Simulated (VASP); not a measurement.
# AlAs in VASP: one cell, several levels of theory

Aim: gap, levels, forces and stress of AlAs built on the zincblende prototype, under +2.0 % biaxial strain in x and y, free along z at fixed geometry. Runs: PBE, r2SCAN. The results are then set beside those of the unnamed code for the same cell.

Code: VASP 6.6.1. PAW datasets, plane waves. Spin-unpolarised throughout; all numbers are computed.

### 1 The structure to begin with

The cell comes from an earlier relaxation with r2SCAN in another program, then strained, with the atoms relaxed again.

The symmetry is I-4m2 (No. 119, tetragonal); conventional cell a = 4.095 Å, c = 5.568 Å, 23.34 Å³ an atom. Near Al stand 4 As at 2.48 Å; near As stand 4 Al at 2.48 Å.

As a file:

```cif
data_structure
_symmetry_space_group_name_H-M 'P 1'
_symmetry_Int_Tables_number 1
_cell_length_a 4.0168
_cell_length_b 4.0168
_cell_length_c 4.0951
_cell_angle_alpha 59.353
_cell_angle_beta 59.353
_cell_angle_gamma 61.295
_cell_volume 46.68
loop_
_atom_site_label
_atom_site_type_symbol
_atom_site_fract_x
_atom_site_fract_y
_atom_site_fract_z
_atom_site_occupancy
Al1 Al 0.00000 0.00000 0.00000 1
As1 As 0.25000 0.25000 0.25000 1
```

### 2 PBE at this geometry

INCAR reads:

```
ENCUT = 520.000000
SIGMA = 0.020000
EDIFF = 1.00e-07
GGA = PE
PREC = Accurate
IBRION = -1
ISIF = 2
ISMEAR = -1
NBANDS = 11
NELM = 120
NSW = 0
LASPH = .TRUE.
LCHARG = .FALSE.
LWAVE = .FALSE.
LREAL = .FALSE.
```

KPOINTS reads:

```
KPOINTS created by Atomic Simulation Environment
0
Gamma
8 8 8
0 0 0
```

KPOINTS_OPT reads:

```
special points
6
Reciprocal
0.0000000000 0.0000000000 0.0000000000 1
-0.5000000000 -0.5000000000 0.0000000000 1
-0.3750000000 -0.3750000000 0.2500000000 1
-0.3750000000 0.0000000000 0.3750000000 1
0.0000000000 0.0000000000 0.5000000000 1
-0.5000000000 -0.2500000000 0.2500000000 1
```

POSCAR reads:

```
Al As
 1.0000000000000000
     0.0000000000000000    2.8957031303999998    2.7837825990999998
     2.8957031303999998    0.0000000000000000    2.7837825990999998
     2.8957031303999998    2.8957031303999998    0.0000000000000000
 Al  As
   1   1
Cartesian
  0.0000000000000000  0.0000000000000000  0.0000000000000000
  1.4478515651999999  1.4478515651999999  1.3918912995499999
```

The run uses the recommended PBE PAW datasets (8 valence electrons a neutral cell).

The run is started by

```sh
> mpirun -np 1 vasp_std
```

Standard output, without the iteration lines:

```text
POSCAR found type information on POSCAR AlAs
 POSCAR found :  2 types and       2 ions
 LDA part: xc-table for (Slater+PW92), standard interpolation
 POSCAR, INCAR and KPOINTS ok, starting setup
 FFT: planning ... GRIDC
 FFT: planning ... GRID_SOFT
 FFT: planning ... GRID
 WAVECAR not read
 entering main loop
 Start KPOINTS_OPT (optional k-point list driver)
k-point batch [1-6\6]
```

OSZICAR:

```text
N       E                     dE             d eps       ncg     rms          rms(c)
DAV:   1     0.142796230388E+02    0.14280E+02   -0.29207E+03  1298   0.540E+02
DAV:   2    -0.851379723015E+01   -0.22793E+02   -0.21689E+02  1615   0.857E+01
DAV:   3    -0.958696225778E+01   -0.10732E+01   -0.10710E+01  1603   0.187E+01
DAV:   4    -0.959611946527E+01   -0.91572E-02   -0.91567E-02  1534   0.207E+00
DAV:   5    -0.959630065220E+01   -0.18119E-03   -0.18119E-03  1648   0.283E-01    0.314E+00
DAV:   6    -0.940949939432E+01    0.18680E+00   -0.34330E-01  1412   0.209E+00    0.181E+00
DAV:   7    -0.937864514160E+01    0.30854E-01   -0.16323E-01  1481   0.157E+00    0.673E-01
DAV:   8    -0.937922523026E+01   -0.58009E-03   -0.11196E-02  1463   0.489E-01    0.111E-01
DAV:   9    -0.937933064666E+01   -0.10542E-03   -0.43046E-04  1559   0.117E-01    0.623E-02
DAV:  10    -0.937947110979E+01   -0.14046E-03   -0.19171E-04  1467   0.736E-02    0.737E-03
DAV:  11    -0.937947459365E+01   -0.34839E-05   -0.21213E-05  1574   0.193E-02    0.562E-03
DAV:  12    -0.937947462196E+01   -0.28308E-07   -0.20541E-06  1501   0.702E-03    0.181E-03
DAV:  13    -0.937947482548E+01   -0.20352E-06   -0.18154E-07  1574   0.226E-03    0.141E-03
DAV:  14    -0.937947481047E+01    0.15007E-07   -0.28511E-08   818   0.753E-04
   1 F= -.93794748E+01 E0= -.93794748E+01  d E =-.844536E-12
       N       E                     dE             ncg
DAV:   1     0.980239962927E+03   -0.16313E+04      132
DAV:   2     0.862439972471E+03   -0.11780E+03      170
DAV:   3     0.856810933446E+03   -0.56290E+01      176
DAV:   4     0.856766856070E+03   -0.44077E-01      158
DAV:   5     0.856766046153E+03   -0.80992E-03      175
DAV:   6     0.856766026966E+03   -0.19187E-04      161
DAV:   7     0.856766026267E+03   -0.69929E-06      178
DAV:   8     0.856766026241E+03   -0.25262E-07      140
```

The lines after F= are the extra pass for the points of KPOINTS_OPT, at fixed density; their E is not a total energy.

From OUTCAR:

```text
k-points           NKPTS =     59   k-points in BZ     NKDIM =     59   number of bands    NBANDS=     11

   NELECT =       8.0000    total number of electrons

   dimension x,y,z NGX =    30 NGY =   30 NGZ =   30
   dimension x,y,z NGXF=    60 NGYF=   60 NGZF=   60

  energy-cutoff  :      520.00
  volume of cell :       46.68
      direct lattice vectors                 reciprocal lattice vectors
     0.000000000  2.895703130  2.783782599    -0.172669634  0.172669634  0.179611727
     2.895703130  0.000000000  2.783782599     0.172669634 -0.172669634  0.179611727
     2.895703130  2.895703130  0.000000000     0.172669634  0.172669634 -0.179611727

 k-points in reciprocal lattice and weights: KPOINTS created by Atomic Simulation Env
   0.00000000  0.00000000  0.00000000       0.002
   0.12500000  0.00000000  0.00000000       0.016
   0.25000000  0.00000000  0.00000000       0.016
   0.37500000  0.00000000  0.00000000       0.016
   0.50000000  0.00000000  0.00000000       0.008
   0.12500000  0.12500000  0.00000000       0.004
   0.25000000  0.12500000  0.00000000       0.016
   0.37500000  0.12500000  0.00000000       0.016
[... 51 more k-points ...]

 E-fermi :   4.1972

 k-point     1 :       0.0000    0.0000    0.0000
  band No.  band energies     occupation
      1      -8.0560      2.00000
      2       3.5892      2.00000
      3       3.5892      2.00000
      4       3.7680      2.00000
      5       5.4682      0.00000
      6       7.8474      0.00000
      7       7.9143      0.00000
      8       7.9143      0.00000
      9      12.2572      0.00000
     10      12.3624      0.00000
     11      12.9185      0.00000

 k-point     2 :       0.1250    0.0000    0.0000
  band No.  band energies     occupation
      1      -7.9087      2.00000
      2       2.2208      2.00000
      3       3.4152      2.00000
      4       3.5711      2.00000
      5       6.2610      0.00000
      6       8.0888      0.00000
      7       8.1771      0.00000
      8       8.3137      0.00000
      9      11.7609      0.00000
     10      12.2355      0.00000
     11      13.0935      0.00000

 k-point     3 :       0.2500    0.0000    0.0000
  band No.  band energies     occupation
      1      -7.5009      2.00000
      2       0.3135      2.00000
      3       3.0713      2.00000
      4       3.2929      2.00000
      5       6.1267      0.00000
      6       8.4369      0.00000
      7       8.5651      0.00000
      8       9.9366      0.00000
      9      11.8430      0.00000
     10      11.9552      0.00000
     11      13.0257      0.00000

 k-point     4 :       0.3750    0.0000    0.0000
  band No.  band energies     occupation
      1      -6.9772      2.00000
      2      -1.1852      2.00000
      3       2.7952      2.00000
      4       3.0720      2.00000
      5       5.7844      0.00000
      6       8.2760      0.00000
      7       8.5760      0.00000
      8      11.2733      0.00000
      9      12.8936      0.00000
     10      13.2630      0.00000
     11      13.3992      0.00000

 k-point     5 :       0.5000    0.0000    0.0000
  band No.  band energies     occupation
      1      -6.7001      2.00000
      2      -1.7962      2.00000
      3       2.6945      2.00000
      4       2.9920      2.00000
      5       5.6530      0.00000
      6       8.1561      0.00000
      7       8.4950      0.00000
      8      11.3568      0.00000
      9      14.4232      0.00000
     10      15.0619      0.00000
     11      15.2581      0.00000

 k-point     6 :       0.1250    0.1250    0.0000
  band No.  band energies     occupation
      1      -7.8501      2.00000
      2       2.3392      2.00000
      3       3.0829      2.00000
      4       3.0829      2.00000
      5       6.9138      0.00000
      6       7.1994      0.00000
      7       8.6983      0.00000
      8       8.6983      0.00000
      9      11.4155      0.00000
     10      12.5410      0.00000
     11      13.5308      0.00000

 k-point     7 :       0.2500    0.1250    0.0000
  band No.  band energies     occupation
      1      -7.5191      2.00000
      2       0.8138      2.00000
      3       2.6829      2.00000
      4       2.8380      2.00000
      5       6.8293      0.00000
      6       7.6298      0.00000
      7       9.2376      0.00000
      8       9.3727      0.00000
      9      11.3308      0.00000
     10      12.7520      0.00000
     11      14.1503      0.00000

 k-point     8 :       0.3750    0.1250    0.0000
  band No.  band energies     occupation
      1      -7.0178      2.00000
      2      -0.7328      2.00000
      3       2.4388      2.00000
      4       2.4572      2.00000
      5       6.5200      0.00000
      6       8.2752      0.00000
      7       9.1200      0.00000
      8       9.6728      0.00000
      9      12.7500      0.00000
     10      13.9648      0.00000
     11      14.0757      0.00000

 k-point     9 :       0.5000    0.1250    0.0000
  band No.  band energies     occupation
      1      -6.6312      2.00000
      2      -1.6219      2.00000
      3       2.1270      2.00000
      4       2.4295      2.00000
      5       6.3542      0.00000
      6       8.2758      0.00000
      7       8.7907      0.00000
      8      11.1458      0.00000
      9      13.0030      0.00000
     10      15.0626      0.00000
     11      15.2746      0.00000

 k-point    10 :      -0.3750    0.1250    0.0000
  band No.  band energies     occupation
      1      -6.7442      2.00000
      2      -1.3964      2.00000
      3       1.9966      2.00000
      4       2.6514      2.00000
      5       6.4537      0.00000
      6       8.3609      0.00000
      7       8.6342      0.00000
      8      11.5800      0.00000
      9      12.7682      0.00000
     10      13.4057      0.00000
     11      14.7951      0.00000

 k-point    11 :      -0.2500    0.1250    0.0000
  band No.  band energies     occupation
      1      -7.2271      2.00000
      2      -0.2275      2.00000
      3       2.1535      2.00000
      4       3.0307      2.00000
      5       6.7701      0.00000
      6       8.5770      0.00000
      7       8.5895      0.00000
      8      10.0664      0.00000
      9      11.1787      0.00000
     10      13.2251      0.00000
     11      14.5780      0.00000

 k-point    12 :      -0.1250    0.1250    0.0000
  band No.  band energies     occupation
      1      -7.6812      2.00000
      2       1.2278      2.00000
      3       2.7376      2.00000
      4       3.3825      2.00000
      5       6.8843      0.00000
      6       8.1533      0.00000
      7       8.2828      0.00000
      8       9.2359      0.00000
      9      10.9402      0.00000
     10      12.1510      0.00000
     11      14.1469      0.00000

 k-point    13 :       0.2500    0.2500    0.0000
  band No.  band energies     occupation
      1      -7.2760      2.00000
      2       0.5661      2.00000
      3       2.2220      2.00000
      4       2.2220      2.00000
      5       6.0869      0.00000
      6       7.3641      0.00000
      7      10.3658      0.00000
      8      10.3658      0.00000
      9      11.1891      0.00000
     10      13.3910      0.00000
     11      15.8835      0.00000

 k-point    14 :       0.3750    0.2500    0.0000
  band No.  band energies     occupation
      1      -6.8458      2.00000
      2      -0.4532      2.00000
      3       1.7041      2.00000
      4       1.9380      2.00000
      5       6.0336      0.00000
      6       7.2382      0.00000
      7      10.2498      0.00000
      8      10.7303      0.00000
      9      13.2110      0.00000
     10      14.4724      0.00000
     11      15.9826      0.00000

 k-point    15 :       0.5000    0.2500    0.0000
  band No.  band energies     occupation
      1      -6.4433      2.00000
      2      -1.2704      2.00000
      3       1.0653      2.00000
      4       1.9192      2.00000
      5       6.0564      0.00000
      6       8.4959      0.00000
      7       9.9606      0.00000
      8      10.3853      0.00000
      9      13.9487      0.00000
     10      14.9961      0.00000
     11      16.4926      0.00000

 k-point    16 :      -0.3750    0.2500    0.0000
  band No.  band energies     occupation
      1      -6.4131      2.00000
      2      -1.3385      2.00000
      3       0.7132      2.00000
      4       2.1683      2.00000
      5       6.2938      0.00000
      6       9.4703      0.00000
      7      10.0030      0.00000
      8      10.8416      0.00000
      9      12.0876      0.00000
     10      12.6508      0.00000
     11      16.4962      0.00000

[... the tables of k-points 17 to 59 left out ...]

  Total       -0.0263587     -0.0263587      0.5509225      0.0000000      0.0000000      0.0000000
  in kB       -0.9046111     -0.9046111     18.9072211      0.0000000      0.0000000      0.0000000
  external PRESSURE =       5.6993330 kB  Pullay stress =       0.0000000 kB

 POSITION                                       TOTAL-FORCE (eV/Angst)
 -----------------------------------------------------------------------------------
      0.00000      0.00000      0.00000        -0.000000     -0.000000      0.000000
      1.44785      1.44785      1.39189         0.000000      0.000000      0.000000
 -----------------------------------------------------------------------------------
    total drift:                               -0.000000     -0.000000     -0.000000

  FREE ENERGIE OF THE ION-ELECTRON SYSTEM (eV)
  ---------------------------------------------------
  free  energy   TOTEN  =        -9.3794748105 eV

  energy  without entropy=       -9.3794748105  energy(sigma->0) =       -9.37947481
```

Hardware: 1 MPI rank of Intel Xeon Platinum 8488C, shared host.

The levels at the points of KPOINTS_OPT are read from vasprun.xml.

Band energies at the special points (eV, zero at the top of v, the last band that the electrons fill by count):

| point | v−1 | v | c | c+1 |
| --- | --- | --- | --- | --- |
| Γ | -0.18 | 0.00 | 1.70 | 4.08 |
| X | -2.40 | -2.40 | 1.25 | 1.93 |
| U | -3.41 | -2.04 | 1.95 | 4.48 |
| K | -3.42 | -1.78 | 2.23 | 4.94 |
| L | -1.07 | -0.78 | 1.88 | 4.39 |
| W | -3.17 | -2.84 | 4.06 | 5.16 |

PBE gives an indirect gap of 1.25 eV, from Γ to X; the least direct gap is 1.70 eV. The pressure is 0.57 GPa; the forces vanish within 0.01 eV/Å.

(Continued in part 2 of 2.)

Wall times with 2 atoms in the input: PBE single point, 34 s; r2SCAN single point, 1.8 min. They ran on one MPI rank of Intel Xeon Platinum 8488C. The times give a sense of scale, and aren't a controlled comparison. The machines were shared, so the times are rough.
